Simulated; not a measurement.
**Ag started on a Si site in zincblende SiC, 64 atoms, charge 0**

Computed with DFT, PBEsol, PAW, plane waves.

Command:

```sh
dft run in.yaml --threads 7 --pin off --max-ram 13300MiB --runs-dir r --events-out ev --progress --plain
```

The input less its lattice and atoms (starting moments on atoms near the defect: 1 μB in all):

```yaml
crystal:
  symmetry: { detect: false }
kpoints:
  mp_grid: { grid: [1, 1, 1], shift: [0.25, 0.25, 0.25] }
hamiltonian:
  xc: pbesol
magnetization:
  spin_polarized: true
scf:
  occupations: { method: fermi_dirac, width: 0.01 }
relax:
  f_tol: 0.03
  max_steps: 80
  escape_saddle: false
  adjacent_minimum: "off"
output:
  forces: true
  eigenvalues: true
  populations: true
```

Start:

```
Si Ag C
1.0
     8.71371    0.00000    0.00000
     0.00000    8.71371    0.00000
     0.00000    0.00000    8.71371
Si Ag C
31 1 32
Direct
  0.99924 0.99722 0.99751
  0.99937 0.00098 0.50238
  0.99950 0.49972 0.99973
  0.99941 0.49992 0.50065
  0.49522 0.00094 0.99767
  0.49896 0.99987 0.49856
  0.50138 0.50284 0.99850
  0.24906 0.24859 0.00022
  0.25244 0.25185 0.49660
  0.24814 0.74758 0.00137
  0.24632 0.75053 0.49709
  0.74779 0.25050 0.00095
  0.75147 0.24949 0.50029
  0.75068 0.74603 0.99996
  0.75154 0.74799 0.49855
  0.25279 0.00279 0.25317
  0.24878 0.00188 0.74967
  0.24691 0.49749 0.25145
  0.24797 0.50210 0.75344
  0.74844 0.99989 0.24869
  0.74653 0.00176 0.74968
  0.74666 0.50307 0.25210
  0.75147 0.49702 0.75265
  0.00087 0.24971 0.25176
  0.99940 0.25260 0.74946
  0.99891 0.75405 0.24316
  0.99778 0.74744 0.75131
  0.49621 0.25119 0.24602
  0.50220 0.25054 0.74958
  0.49538 0.74744 0.24972
  0.49975 0.74998 0.74841
  0.50219 0.49818 0.49862
  0.12532 0.12668 0.12694
  0.12869 0.12596 0.62444
  0.12422 0.62064 0.12165
  0.12522 0.62308 0.62785
  0.62165 0.12502 0.12338
  0.62303 0.12377 0.61920
  0.62082 0.62680 0.12290
  0.62114 0.62771 0.62463
  0.38060 0.37525 0.12685
  0.37437 0.37801 0.62560
  0.37717 0.87357 0.12567
  0.37406 0.87073 0.62416
  0.87268 0.37838 0.12067
  0.87227 0.37307 0.62165
  0.87829 0.87498 0.12628
  0.87381 0.87359 0.62138
  0.37641 0.12517 0.37439
  0.37812 0.12445 0.87472
  0.38047 0.62464 0.37537
  0.37251 0.62210 0.87273
  0.87377 0.12409 0.37647
  0.87356 0.12903 0.87677
  0.87349 0.62346 0.37845
  0.87272 0.62249 0.87476
  0.12115 0.37907 0.37627
  0.12439 0.37785 0.87468
  0.12798 0.87592 0.37207
  0.13056 0.87393 0.87264
  0.62352 0.37720 0.37873
  0.62525 0.36864 0.87542
  0.62649 0.87399 0.37604
  0.63081 0.87470 0.87728
```

Steps:

```
 step  energy less the first (eV)  largest force component (eV/Å)
start                       0.000                           4.674
    1                      -2.752                           2.033
    2                      -3.569                           0.235
    3                      -3.584                           0.158
    4                      -3.595                           0.146
    5                      -3.609                           0.186
    6                      -3.632                           0.296
    7                      -3.641                           0.265
    8                      -3.651                           0.105
    9                      -3.656                           0.053
   10                      -3.657                           0.031
   11                      -3.657                           0.012
```

A structure on the way, about -3.57 eV from the start:

```xyz
64
Lattice="8.7137 0.0000 0.0000 0.0000 8.7137 0.0000 0.0000 0.0000 8.7137" Properties=species:S:1:pos:R:3 pbc="T T T"
Si    8.7099    8.7121    8.7105
Si    8.7075    8.7083    4.3618
Si    8.7069    4.3633    8.7072
Si    8.7092    4.3566    4.3539
Si    4.3632    8.7108    8.7080
Si    4.3543    8.7116    4.3538
Si    4.3549    4.3550    8.7115
Si    2.1761    2.1761    0.0014
Si    2.1573    2.1596    4.3535
Si    2.1709    6.5344    8.7094
Si    2.1596    6.5534    4.3610
Si    6.5308    2.1735    8.7089
Si    6.5507    2.1589    4.3623
Si    6.5309    6.5332    8.7037
Si    6.5430    6.5486    4.3487
Si    2.1757    0.0021    2.1753
Si    2.1719    8.7108    6.5316
Si    2.1579    4.3561    2.1573
Si    2.1577    4.3648    6.5507
Si    6.5309    8.7114    2.1731
Si    6.5318    8.7074    6.5309
Si    6.5493    4.3636    2.1583
Si    6.5445    4.3507    6.5452
Si    8.7128    2.1789    2.1732
Si    8.7098    2.1733    6.5340
Si    8.7090    6.5351    2.1713
Si    8.7055    6.5346    6.5303
Si    4.3530    2.1602    2.1573
Si    4.3620    2.1598    6.5501
Si    4.3589    6.5548    2.1555
Si    4.3481    6.5481    6.5452
Ag    4.3528    4.3509    4.3481
C     1.0866    1.0898    1.0884
C     1.0706    1.0730    5.4475
C     1.0689    5.4486    1.0697
C     1.0807    5.4508    5.4476
C     5.4463    1.0745    1.0713
C     5.4475    1.0825    5.4479
C     5.4469    5.4502    1.0798
C     5.5592    5.5599    5.5605
C     3.2643    3.2677    1.0852
C     3.1411    3.1455    5.5718
C     3.2597    7.6432    1.0701
C     3.2620    7.6317    5.4483
C     7.6396    3.2638    1.0694
C     7.6308    3.2642    5.4477
C     7.6241    7.6246    1.0841
C     7.6327    7.6348    5.4442
C     3.2633    1.0871    3.2645
C     3.2600    1.0720    7.6416
C     3.1419    5.5712    3.1434
C     3.2622    5.4493    7.6306
C     7.6416    1.0735    3.2611
C     7.6228    1.0863    7.6240
C     7.6301    5.4513    3.2621
C     7.6337    5.4467    7.6331
C     1.0832    3.2681    3.2642
C     1.0724    3.2633    7.6413
C     1.0716    7.6416    3.2607
C     1.0827    7.6257    7.6233
C     5.5697    3.1453    3.1456
C     5.4480    3.2646    7.6298
C     5.4476    7.6326    3.2615
C     5.4468    7.6357    7.6333
```

End:

```
Si Ag C
1.0
     8.71371    0.00000    0.00000
     0.00000    8.71371    0.00000
     0.00000    0.00000    8.71371
Si Ag C
31 1 32
Direct
  0.99946 0.99965 0.99949
  0.99920 0.99982 0.50150
  0.99926 0.50107 0.99928
  0.99932 0.49969 0.49951
  0.50147 0.99982 0.99923
  0.49956 0.99952 0.49959
  0.49949 0.49969 0.99935
  0.24892 0.24917 0.99895
  0.24692 0.24825 0.49849
  0.24909 0.74962 0.99946
  0.24795 0.75020 0.50191
  0.74951 0.24935 0.99980
  0.75107 0.25007 0.50154
  0.75029 0.75050 0.99861
  0.75142 0.74993 0.50259
  0.24969 0.00034 0.24971
  0.24951 0.99907 0.74872
  0.24504 0.49695 0.24507
  0.24710 0.50191 0.75285
  0.74869 0.99907 0.24953
  0.74992 0.99972 0.74994
  0.75282 0.50191 0.24712
  0.75228 0.50198 0.75231
  0.99892 0.24917 0.24895
  0.99977 0.24935 0.74954
  0.99943 0.74962 0.24911
  0.99858 0.75050 0.75032
  0.49847 0.24825 0.24695
  0.50151 0.25007 0.75109
  0.50188 0.75020 0.24798
  0.50256 0.74993 0.75144
  0.50024 0.50289 0.50027
  0.12465 0.12458 0.12468
  0.12361 0.12340 0.62481
  0.12245 0.62546 0.12248
  0.12369 0.62521 0.62549
  0.62478 0.12340 0.12364
  0.62473 0.12554 0.62475
  0.62547 0.62521 0.12372
  0.64134 0.63779 0.64136
  0.37403 0.37424 0.12318
  0.35749 0.36210 0.63862
  0.37386 0.87646 0.12368
  0.37577 0.87408 0.62504
  0.87664 0.37440 0.12288
  0.87568 0.37542 0.62579
  0.87467 0.87526 0.12484
  0.87650 0.87716 0.62503
  0.37486 0.12517 0.37489
  0.37405 0.12363 0.87520
  0.35658 0.63493 0.35661
  0.37496 0.62569 0.87575
  0.87517 0.12363 0.37408
  0.87489 0.12494 0.87492
  0.87572 0.62569 0.37498
  0.87747 0.62533 0.87749
  0.12316 0.37424 0.37406
  0.12286 0.37440 0.87667
  0.12366 0.87646 0.37389
  0.12481 0.87525 0.87470
  0.63860 0.36210 0.35751
  0.62576 0.37542 0.87571
  0.62502 0.87408 0.37580
  0.62500 0.87716 0.87653
```

Self-consistency was reached.

Time: 2.9 min of wall time on 7 threads of a Neoverse-V2 processor, on a host shared with other runs; peak host memory 2.1 GiB.

**Question.** How much energy did the relaxation gain, and which atom moved most?

**Answer.** 3.66 eV in 11 steps, from a start with small random displacements; atom 51 (C) moved 0.28 Å, the median atom 0.04 Å (drift of the whole cell removed).

The moment started at 1 μB and ended at 1.0 μB; no other spin state is shown. The program warned that the state may not be the lowest. The one k point has no symmetry partners, which can distort the end along one axis.
